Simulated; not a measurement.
Computed with DFT PBE, scalar-relativistic, plane waves, PAW. Cutoff 420 eV, Γ-centred meshes of about 0.25 Å⁻¹ or finer for metals and 0.3 Å⁻¹ for insulators (2π included), Gaussian smearing. No spin polarisation.

These are static total energies at zero pressure.

Two forms of In₃Se₂ were relaxed alike.

A.

```
In Se
1.0
    -2.77766    2.77766    4.75834
     2.77766   -2.77766    4.75834
     2.77766    2.77766   -4.75834
In Se
3 2
Direct
  0.00000 0.00000 0.00000
  0.33266 0.33266 0.00000
  0.66734 0.66734 0.00000
  0.50000 0.00000 0.50000
  0.00000 0.50000 0.50000
```

B.

```
In Se
1.0
     4.14538    0.00000    0.00000
    -2.07269    3.59000    0.00000
     0.00000    0.00000   10.61709
In Se
3 2
Cartesian
  0.0000 0.0000 3.7470
  0.0000 0.0000 6.8701
  0.0000 0.0000 0.0000
  0.0000 2.3933 2.2572
  2.0727 1.1967 8.3599
```

Question: Which form is favoured at zero pressure, and by what margin per atom?

Answer: B is lower, by 39 meV/atom. A has space group I4/mmm (No. 139), 29.4 Å³/atom and no gap on its mesh; B has space group P-3m1 (No. 164), 31.6 Å³/atom and no gap. Counting Se atoms around In (those within 1.25 times the shortest such distance or 1.15 times the sum of covalent radii, 1.27 where that leaves under three; the shortest distance is added where it exceeds 1.18 times the sum of covalent radii; a slash parts the counts of unlike sites), A has In 4/4 from 3.2 Å and B has In 3/6 from 3.3 Å. The lower one is the more open, so pressure narrows the difference. Both come from trial cells of a structure search, whose lowest cell (anti-tetradymite type, R-3m, 28.0 Å³/atom) lies 80 meV/atom below the lower of the two.

In I4/mmm, P-3m1 an odd number of electrons in the primitive cell allows no gap without spin; a larger cell or a magnetic state could open one. Cells relaxed within their symmetry can be saddle points. Some candidate types were left out of the draw beforehand, so a known form may be missing.

Time and hardware: 3 of the runs behind this (PBE cell relaxation; inputs of 5 atoms) took 67 s to 9.4 min of wall time each, on one thread of Arm Neoverse V1. Launch command: `dft run input.yaml --threads 1 --pin off --max-ram 2560MiB --backend cpu --events-out ev --progress --plain --runs-dir out`. The hosts were shared, and the program was a development build.
